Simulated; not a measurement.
HfGe under pressure

These are results of DFT PBEsol, scalar-relativistic, plane waves, PAW, not measurements. Cutoff 420 eV, 10×10×10 k-points (Γ-centred), Gaussian smearing of 0.01 eV. No spin polarisation. Phonons by linear response, acoustic sum rule imposed.

Equilibrium structure at this level:
```
Hf Ge
1.0
     0.00000    3.01078    3.01078
     3.01078    0.00000    3.01078
     3.01078    3.01078    0.00000
Hf Ge
1 1
Cartesian
  0.0000 0.0000 0.0000
  1.5054 1.5054 1.5054
```

The cell was built by swapping an element in a database structure (itself possibly hypothetical) and relaxing; it need not be the stable form of this composition. Spin–orbit coupling is left out, which can shift energies with elements as heavy as these.

Optical modes at Γ (cm⁻¹) at zero pressure: 203.

Task: Under hydrostatic pressure the same modes lie at 281 cm⁻¹. What is the pressure, and how much has the cell shrunk?

Result: 31 GPa; the volume is 23.8 % smaller.

Run times: of two timed runs behind this (PBEsol phonon), the shorter took 39 s of wall time and the longer 45 s, on one thread (processor not recorded). The program was a development build.
